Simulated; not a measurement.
**Troubleshooting: KRuO$_{4}$**

We look at KRuO$_{4}$: a thin unrelaxed slab with vacuum, with 12 atoms per cell.

Computed with a development build ahead of 0.2.0, DFT, PBE, PAW, plane waves, scalar-relativistic.

```yaml
crystal:
  lattice:
    - [5.620978, 0.0, 0.0]
    - [2.961039, 7.1929, 0.0]
    - [0.0, 0.0, 13.950398]
  atoms:
    - { symbol: Ru, position: [0.070134, 0.877855, 0.142211] }
    - { symbol: Ru, position: [0.350076, 0.289644, 0.233754] }
    - { symbol: K, position: [0.643413, 0.70263, 0.328865] }
    - { symbol: K, position: [0.780322, 0.450738, 0.049532] }
    - { symbol: O, position: [0.382679, 0.714304, 0.162894] }
    - { symbol: O, position: [0.335854, 0.084326, 0.299867] }
    - { symbol: O, position: [0.865755, 0.790483, 0.070633] }
    - { symbol: O, position: [0.489453, 0.246376, 0.118184] }
    - { symbol: O, position: [0.030245, 0.447232, 0.219613] }
    - { symbol: O, position: [0.075509, 0.073636, 0.077045] }
    - { symbol: O, position: [0.548532, 0.373156, 0.307934] }
    - { symbol: O, position: [0.926424, 0.908071, 0.262216] }
hamiltonian:
  xc: pbe
  pseudopotentials: { kind: paw }
basis:
  ecutwfc: 420
kpoints:
  mp_grid: { grid: [4, 3, 1] }
scf:
  occupations: { method: fermi_dirac, width: 0.05 }
  lower_state_search: "off"
  algorithm: density_mixing
  max_iter: 70
  mixing: { algorithm: anderson, ndim: 1, beta: 0.7, preconditioner: kerker }
output:
  forces: true
  stress: false
```

The starting density is a sum of atomic densities corrected by a trained network, so it is already close to self-consistency.

The run was started with:
```sh
dft run input.yaml --threads 2 --pin off --max-ram 5120MiB --backend cpu --events-out ev --progress --plain --runs-dir out
```

Time: 4.4 min on 2 threads of Intel(R) Xeon(R) Processor @ 2.50GHz (Skylake/Cascade Lake), with other jobs on the host, peak memory 0.78 GiB.

```
SCF iter   1: F=—  HF=-19364.688332 eV  |F-HF|=—  |Δ(HF+E_count)|=         —  Δρ=5.33e-3  dr2=9.69e-2  ethr=1.77e-3  ⟨swp⟩=6.1  Hψ=1699  notcnv=0  defer=1
SCF iter   2: F=—  HF=-19364.771431 eV  |F-HF|=—  |Δ(HF+E_count)|=   8.31e-2  Δρ=1.64e-2  dr2=3.22e0  ethr=9.89e-5  ⟨swp⟩=2.0  Hψ=856  notcnv=0  defer=19
SCF iter   3: F=—  HF=-19366.510319 eV  |F-HF|=—  |Δ(HF+E_count)|=    1.74e0  Δρ=3.78e-2  dr2=1.45e1  ethr=9.89e-5  ⟨swp⟩=3.3  Hψ=890  notcnv=0  defer=19
SCF iter   4: F=—  HF=-19368.877429 eV  |F-HF|=—  |Δ(HF+E_count)|=    2.37e0  Δρ=5.79e-2  dr2=3.30e1  ethr=9.89e-5  ⟨swp⟩=5.0  Hψ=1590  notcnv=0  defer=23
SCF iter   5: F=—  HF=-19374.678986 eV  |F-HF|=—  |Δ(HF+E_count)|=    5.80e0  Δρ=9.06e-2  dr2=7.70e1  ethr=9.89e-5  ⟨swp⟩=4.7  Hψ=1366  notcnv=0  defer=25
SCF iter   6: F=—  HF=-19389.577598 eV  |F-HF|=—  |Δ(HF+E_count)|=    1.49e1  Δρ=1.51e-1  dr2=2.01e2  ethr=9.89e-5  ⟨swp⟩=5.3  Hψ=1854  notcnv=0  defer=28
SCF iter   7: F=—  HF=-19422.523622 eV  |F-HF|=—  |Δ(HF+E_count)|=    3.29e1  Δρ=2.03e-1  dr2=3.13e2  ethr=9.89e-5  ⟨swp⟩=11.6  Hψ=2806  notcnv=0  defer=27
[... 56 iterations left out ...]
SCF iter  64: F=—  HF=-19468.492345 eV  |F-HF|=—  |Δ(HF+E_count)|=   2.48e-1  Δρ=2.76e-1  dr2=5.40e2  ethr=9.89e-5  ⟨swp⟩=11.7  Hψ=2305  notcnv=0  defer=27
SCF iter  65: F=—  HF=-19468.732154 eV  |F-HF|=—  |Δ(HF+E_count)|=   2.40e-1  Δρ=2.76e-1  dr2=5.40e2  ethr=9.89e-5  ⟨swp⟩=11.3  Hψ=2304  notcnv=0  defer=30
SCF iter  66: F=—  HF=-19468.537893 eV  |F-HF|=—  |Δ(HF+E_count)|=   1.94e-1  Δρ=2.76e-1  dr2=5.40e2  ethr=9.89e-5  ⟨swp⟩=12.3  Hψ=2313  notcnv=0  defer=25
SCF iter  67: F=—  HF=-19468.749594 eV  |F-HF|=—  |Δ(HF+E_count)|=   2.12e-1  Δρ=2.76e-1  dr2=5.40e2  ethr=9.89e-5  ⟨swp⟩=11.3  Hψ=2304  notcnv=0  defer=30
SCF iter  68: F=—  HF=-19468.521997 eV  |F-HF|=—  |Δ(HF+E_count)|=   2.28e-1  Δρ=2.76e-1  dr2=5.40e2  ethr=9.89e-5  ⟨swp⟩=18.9  Hψ=6031  notcnv=0
SCF iter  69: F=—  HF=-19468.767841 eV  |F-HF|=—  |Δ(HF+E_count)|=   2.46e-1  Δρ=2.76e-1  dr2=5.40e2  ethr=9.89e-5  ⟨swp⟩=16.6  Hψ=6904  notcnv=0
SCF iter  70: F=—  HF=-19468.511226 eV  |F-HF|=—  |Δ(HF+E_count)|=   2.57e-1  Δρ=2.76e-1  dr2=5.40e2  ethr=9.89e-5  ⟨swp⟩=17.3  Hψ=6889  notcnv=0
did not converge after 70 iterations: dr2 = 5.40e2 (threshold 1.00e-7), under the density mixer `anderson` [...]
```

**Question.** What is going wrong, and which changes make it converge?

**Answer.** The run falls into a cycle of 2 steps and the residual stays around 5e+02 eV: the energy estimate swings by 0.26 eV, as each step overshoots and the next one undoes it. The setting at fault is “linear mixing, β 0.7, Kerker”: with the default settings (MSR1 mixing, preconditioner LDOS) the same cell converges in 12 iterations, without spin polarisation. Simple mixing is stable only while β stays under 2 divided by the largest eigenvalue of the (preconditioned) dielectric matrix; here it overshoots. Changes that cure it: mixing history raised to 8 (25 iterations, the same free energy, forces change by up to 0.001 eV/Å); a switch to direct minimisation allowed after 20 iterations, with a limit of 70 (30 iterations). No help: preconditioner removed (diverges, last residual 3e+04 eV); β lowered to 0.175 (cycles, last residual 4e+00 eV).
